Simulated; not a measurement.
Level of theory: DFT PBE, scalar-relativistic, plane waves, PAW. All cells share a 420 eV cutoff and Γ-centred k meshes spaced at most about 0.3 Å⁻¹ (about 0.25 or finer for metals, 2π included). No spin polarisation.

These are static total energies at zero pressure.

Question: Order these relaxed structures of Lu3HgH4 by energy, lowest first, with the energy over the lowest of them.
1.

Space group P-43m (No. 215). a = 4.975 Å, b = 4.975 Å, c = 4.975 Å, α = 90.00°, β = 90.00°, γ = 90.00°
| atom | site | symmetry | x | y | z |
| --- | --- | --- | --- | --- | --- |
| Lu | 3c | -42.m | 0.5000 | 0.5000 | 0.0000 |
| Hg | 1a | -43m | 0.0000 | 0.0000 | 0.0000 |
| H | 4e | .3m | 0.3256 | 0.3256 | 0.3256 |

2.

Space group P4/mmm (No. 123). a = 3.598 Å, b = 3.598 Å, c = 8.561 Å, α = 90.00°, β = 90.00°, γ = 90.00°
```tsv
atom	site	symmetry	x	y	z
Lu	2h	4mm	0.5000	0.5000	0.7137
Lu	1a	4/mmm	0.0000	0.0000	0.0000
Hg	1b	4/mmm	0.0000	0.0000	0.5000
H	4i	2mm.	0.5000	0.0000	0.8562
```

3.

Space group R3m:H (No. 160). a = 6.960 Å, b = 6.960 Å, c = 8.995 Å, α = 90.00°, β = 90.00°, γ = 120.00°
| atom | site | symmetry | x | y | z |
| --- | --- | --- | --- | --- | --- |
| Lu | 9b | .m | 0.1721 | 0.8279 | 0.1909 |
| Hg | 3a | 3m | 0.3333 | 0.6667 | 0.6058 |
| H | 9b | .m | 0.4656 | 0.5344 | 0.0796 |
| H | 3a | 3m | 0.3333 | 0.6667 | 0.2789 |

Answer: 2 (0 meV/atom), 3 (253 meV/atom), 1 (295 meV/atom). Counting H atoms around Hg and Lu (those within 1.25 times the shortest such distance or 1.15 times the sum of covalent radii; the shortest distance is added where it is long for a bond; a slash parts the counts of unlike sites): cell 2 has Lu 4/8, Hg 8 from 3.5 Å; cell 3 has Lu 4, Hg 4 from 2.9 Å; cell 1 has Lu 4, Hg 4 from 2.8 Å. All come from invented guesses.

These runs have no spin–orbit coupling, which can matter for Hg. With hydrogen, zero-point motion can shift such differences by 10 meV/atom or more. Cells relaxed within their symmetry can be saddle points. Some structure types and database cells were kept out of the candidates from the start, so a known form may be missing.
